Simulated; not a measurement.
## LiRhO2 (R-3m): G0W0 and the choice of datasets

```yaml
crystal:
  lattice:
    - [1.45715, 0.84129, 4.56767]
    - [-1.45715, 0.84129, 4.56767]
    - [0.00000, -1.68257, 4.56767]
  atoms:
    - { symbol: Rh, position: [0.00000, 0.00000, 0.00000] }
    - { symbol: Li, position: [0.50000, 0.50000, 0.50000] }
    - { symbol: O, position: [0.25000, 0.25000, 0.25000] }
    - { symbol: O, position: [0.75000, 0.75000, 0.75000] }
```

Held fixed:

- orbitals: PBE
- k mesh: 4×4×4
- empty bands: 216
- response cutoff: 200 eV
- frequencies: contour deformation
- q → 0 term: analytic weight of Carrier, Rohra and Görling
- band sums: cut at the band count
- spin-orbit coupling: off

The gap is read from k = (0, 0, -0.5) to k = (0.25, 0.25, -0.5), linearised, between the Kohn-Sham band edges among the points solved.

```csv
"datasets, wave cutoff",KS gap (eV),G0W0 gap (eV)
"all-electron, 3300 eV",1.47,2.79
"hard PAW, 700 eV",1.47,2.78
"hand-made PAW, accurate, 900 eV",1.47,?
"hand-made PAW, 930 eV",1.47,2.79
"JTH PAW, 700 eV",1.46,2.78
"soft PAW (1st gen.), 420 eV",1.47,2.78
"norm-conserving, 1240 eV",1.45,2.74
```

Question: Fill in the row for hand-made PAW, accurate, 900 eV.

Answer: G0W0 gap 2.78 eV.

The cell is a model at fixed atoms and needn't be the relaxed known crystal. Soft PAW datasets can miss an all-electron G0W0 gap by more than 5 %. With norm-conserving pseudopotentials the core–valence exchange is only approximate, which can shift gaps by tenths of an eV and RPA lattice constants by most of a per cent. Points k are given in fractions of the reciprocal vectors. The mesh is coarse, so these are values at the stated settings, not converged ones. Band sums or response are cut, so the gap isn't at its basis limit. The gap is read on the mesh, and the crystal's band edges can lie off it.
